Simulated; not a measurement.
Input

```yaml
crystal:
  lattice:
    - [1.6601582724, -5.6150920368, 0.0]
    - [1.6601582724, 5.6150920368, 0.0]
    - [0.0, 0.0, 4.5441911093]
  atoms:
    - { symbol: P, position: [0.0944674488, 0.9055325512, 0.9141610962] }
    - { symbol: P, position: [0.5944674488, 0.4055325512, 0.5858389038] }
    - { symbol: P, position: [0.9055325512, 0.0944674488, 0.0858389038] }
    - { symbol: P, position: [0.4055325512, 0.5944674488, 0.4141610962] }
hamiltonian:
  xc: pbe
  pseudopotentials:
    kind: paw
    paw:
      P: "pseudopotentials/P.paw"
basis:
  ecutwfc: 420
  fft_grid_basis: typed
kpoints:
  mp_grid: { grid: [10, 10, 7], shift: [0, 0, 0] }
magnetization:
  spin_polarized: false
scf:
  occupations: { method: fermi_dirac, width: 0.6 }
  lower_state_search: "off"
output:
  stress: true
```

Terminal output

```
band count auto-derived: 18 (N_el = 20.0; filled up to band 10; 14 by the electrons, moments and atoms)
Engine: dft, x86_64-unknown-linux-gnu
Pseudopotentials: kind: paw
Pseudopotential: P, paw, valence charge 5, recommended cutoff 420 eV (normal) 
Functional definition: PBE
  parameter kappa = 0.804
  parameter beta = 0.06672455060314922
  exchange = pbe_x(kappa = kappa, mu = beta*pi^2/3)
  correlation = pbe_c(beta = beta)
Crystal: 4 atoms, lattice volume = 84.721 Å³
Basis set: ecut = 420 eV, 1681 PW (Γ)
Bands: 18, of which v1, the nominal top of the filled ones, is band 10 counted from 1 (9 counted from 0)
Symmetry: 8 space group operations
Space group: Cmce (ITA 64), of the structure as read, at distance tolerance 4.4e-5 Å
k-points: 124 of 700
Non-local potential: P, projectors of the file, l = 0: 2, l = 1: 2, l = 2: 2
PAW form: soft (Blöchl's): semilocal exchange-correlation on the pseudo side does not see the compensation charge
PAW one-centre angular grid: P, 110 points (default); XC on 64 Gauss nodes
Initial density: superposition of atomic densities (neutral atoms: chi_scale 0, normalization atom), corrected by the library's trained network
Initial wavefunctions: pseudopotential atomic-orbital guess
Functional: x = pbe(κ = 0.804, μ = 0.2195149727645171), c = pbe(β = 0.06672455060314922)
SCF iter   1: F=—  HF=-3023.148428 eV  |F-HF|=—  |Δ(HF+E_count)|=         —  Δρ=4.35e-3  dr2=1.49e-2  ethr=1.77e-3  ⟨swp⟩=6.4  Hψ=14566  notcnv=0
SCF iter   2: F=—  HF=-3023.146319 eV  |F-HF|=—  |Δ(HF+E_count)|=   2.11e-3  Δρ=2.68e-3  dr2=6.55e-3  ethr=7.43e-5  ⟨swp⟩=1.7  Hψ=3634  notcnv=0
SCF iter   3: F=—  HF=-3023.145470 eV  |F-HF|=—  |Δ(HF+E_count)|=   8.49e-4  Δρ=5.90e-4  dr2=3.52e-4  ethr=3.27e-5  ⟨swp⟩=2.8  Hψ=3882  notcnv=0
SCF iter   4: F=—  HF=-3023.145435 eV  |F-HF|=—  |Δ(HF+E_count)|=   3.49e-5  Δρ=2.79e-4  dr2=7.69e-5  ethr=1.76e-6  ⟨swp⟩=2.3  Hψ=3335  notcnv=0
SCF iter   5: F=—  HF=-3023.145453 eV  |F-HF|=—  |Δ(HF+E_count)|=   1.84e-5  Δρ=5.37e-5  dr2=3.42e-6  ethr=3.85e-7  ⟨swp⟩=2.6  Hψ=4179  notcnv=0
SCF iter   6: F=—  HF=-3023.145454 eV  |F-HF|=—  |Δ(HF+E_count)|=   5.12e-7  Δρ=1.17e-5  dr2=3.02e-7  ethr=1.71e-8  ⟨swp⟩=2.8  Hψ=4087  notcnv=0
SCF iter   7: F=-3023.145454 eV  HF=-3023.145454 eV  |F-HF|=1.67e-8  |Δ(HF+E_count)|=   1.32e-8  Δρ=3.24e-6  dr2=3.65e-8  ethr=5.00e-10  ⟨swp⟩=5.1  Hψ=7888  notcnv=0
SCF 1 converged in 7 iterations: F = -3023.145454 eV  dr2 = 3.65e-8
SCF converged after 7 iterations
Free energy (F): -3023.145454 eV
Harris-Foulkes:  -3023.145454 eV  (|F-HF|=1.67e-8)
Internal energy: -3021.725453 eV  (E = F + TS)
E sigma→0 (E₀):  -3022.435453 eV
Entropy (-TS):   -1.420001 eV (-355.000 meV/atom)
Fermi energy:    6.176009 eV
--- Per-component energies (eV) ---
  E_band       = -5.013418
  E_kinetic    = 278.755784
  E_local      = -359.940354  (includes V_loc(G=0)·N_el)
  E_nonlocal   = 135.342786
  E_hartree    = 105.690209
  E_xc         = -244.031193
  E_vxc        = -240.496435  (∫ρ·V_xc dr)
  E_paw        = -2277.233313  (= ΣΔE_a)
  E_vpaw       = -30.052894  (= ΣTr[D̂ρ^β])
  E_aug_tail   = 0.000013  (compensation charges beyond the density's cutoff)
  E_ewald      = -660.309386
  E_smearing   = -1.420001  (= −TS)
  E_closure    = -0.000000  (closes the sum)
  Σ components = -3023.145454   (vs F -3023.145454, Δ=0.00e0)
--- Stress (GPa, compression-positive) ---
        0.183747      -0.000000       0.000000
       -0.000000       0.897139      -0.000000
        0.000000      -0.000000       0.256023
  P = ⅓ Tr σ = 0.4456 GPa (4.456 kbar)
```

Command:

```sh
dft run input.yaml --threads 1 --pin off --max-ram 3584MiB --backend cpu --events-out ev --progress --plain --runs-dir out
```

On 1 thread of Intel(R) Xeon(R) Platinum 8259CL CPU @ 2.50GHz (Skylake/Cascade Lake) (shared host) this took about 13 s of wall time and 14 s of CPU time.
